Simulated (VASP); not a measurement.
A run of VASP 6.6.1 is set up as follows.

INCAR

```
SYSTEM = Ge3N4
ALGO = Fast ; EDIFF = 1E-6
ENCUT = 520 ; GGA = PE
ISIF = 2 ; ISMEAR = 0
LASPH = .TRUE. ; LCHARG = .FALSE.
LREAL = .FALSE. ; LWAVE = .FALSE.
NBANDS = 40 ; NELM = 60
PREC = Accurate ; SIGMA = 0.1
```

The input KPOINTS:

```
k-points
0
G
  10 10 10
  0 0 0
```

File POSCAR:

```
Ge3N4
1.0
    4.1551917317      0.0000000000      0.0000000000
    0.0000000000      4.1551917317      0.0000000000
    0.0000000000      0.0000000000      4.1551917317
Ge N
3 4
Direct
    0.5000000000      0.5000000000      0.0000000000
    0.0000000000      0.5000000000      0.5000000000
    0.5000000000      0.0000000000      0.5000000000
    0.5000000000      0.5000000000      0.5000000000
    0.5000000000      0.0000000000      0.0000000000
    0.0000000000      0.5000000000      0.0000000000
    0.0000000000      0.0000000000      0.5000000000
```

Potentials or basis: VASP PAW PBE potentials, release 64 (Ge_d, N).

Run with:

```bash
$ cat potpaw_PBE.64/Ge_d/POTCAR potpaw_PBE.64/N/POTCAR > POTCAR
$ mpirun -np 1 vasp_std > vasp.out
```

Task: Estimate the pressure.

Result: 0.3 GPa.

Task: Estimate the band gap on the k mesh.

Result: None (metal or under the smearing width).

Timing: the PBE single point behind this (7 atoms in its input) took 1.7 min of wall time on one MPI rank of AMD EPYC 9R45 (Zen 5). The host was shared with other jobs.
